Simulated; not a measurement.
ZnGa4O2, before and after

This trial cell of ZnGa4O2 was written down by chemical analogy (I-42m, No. 121). Its size is a guess.

start.cif

```cif
data_structure
_symmetry_space_group_name_H-M 'P 1'
_symmetry_Int_Tables_number 1
_cell_length_a 5.7277
_cell_length_b 5.7277
_cell_length_c 5.7277
_cell_angle_alpha 131.883
_cell_angle_beta 131.883
_cell_angle_gamma 70.413
_cell_volume 102.07
loop_
_atom_site_label
_atom_site_type_symbol
_atom_site_fract_x
_atom_site_fract_y
_atom_site_fract_z
_atom_site_occupancy
Zn1 Zn 0.00000 0.00000 0.00000 1
Ga1 Ga 0.85000 0.43000 0.00000 1
Ga2 Ga 0.43000 0.85000 0.00000 1
Ga3 Ga 0.15000 0.15000 0.58000 1
Ga4 Ga 0.57000 0.57000 0.42000 1
O1 O 0.25000 0.75000 0.50000 1
O2 O 0.75000 0.25000 0.50000 1
```

Computed with DFT PBE, scalar-relativistic, plane waves, PAW. Cutoff 420 eV, Gaussian smearing, Γ-centred meshes. Cell and atoms relax first on a coarse mesh, the cell is then made exact in the group found at 0.06 to 0.08 Å, and last on a converged mesh; the steps can't lower the symmetry of their start. No spin polarisation.

end.cif

```cif
data_structure
_symmetry_space_group_name_H-M 'P 1'
_symmetry_Int_Tables_number 1
_cell_length_a 6.9600
_cell_length_b 6.9600
_cell_length_c 6.9600
_cell_angle_alpha 143.528
_cell_angle_beta 143.528
_cell_angle_gamma 52.534
_cell_volume 118.43
loop_
_atom_site_label
_atom_site_type_symbol
_atom_site_fract_x
_atom_site_fract_y
_atom_site_fract_z
_atom_site_occupancy
Zn1 Zn 0.00000 0.00000 0.00000 1
Ga1 Ga 0.85386 0.43059 0.00000 1
Ga2 Ga 0.43059 0.85386 0.00000 1
Ga3 Ga 0.14614 0.14614 0.57673 1
Ga4 Ga 0.56941 0.56941 0.42327 1
O1 O 0.25000 0.75000 0.50000 1
O2 O 0.75000 0.25000 0.50000 1
```

The symmetry stays I-42m (No. 121). The volume per atom grows by 16.0 %, from 14.6 to 16.9 Å³. The shortest distance goes from 1.96 Å (Ga–O) to 2.06 Å (Ga–O). The ratio c/a of the conventional cell changes by a factor of 1.43.

For ZnGa4O2, the volume per atom is 16.92 Å³, the density is 5.28 g/cm³ and the energy over the elements is −0.72 eV/atom. The gap on the 10×10×10 mesh of the 7-atom cell is 0 eV (a metal).

Formation energies are uncorrected and refer to the elements' standard structures at the same level (O₂ as a molecule). It lies below the elements, which doesn't yet make it stable against other compounds or structures.

The last run used Gaussian smearing of 0.10 eV. A later test with randomly moved atoms came back to the same energy, though modes that don't fit the test's cell weren't probed.

Wall time of the runs with 7 atoms in the input, where recorded: PBE single point (2 runs), 2.1 to 2.2 min each; PBE cell relaxation (2 runs), 6.1 to 7.5 min each. They ran on one thread of Intel Xeon at 2.5 GHz (Skylake/Cascade Lake). Launch command: `dft run input.yaml --threads 1 --pin off --max-ram 2560MiB --backend cpu --events-out ev --progress --plain --runs-dir out`. This isn't a like-for-like benchmark. The hosts were shared, so the times are rough. The program was a development build.
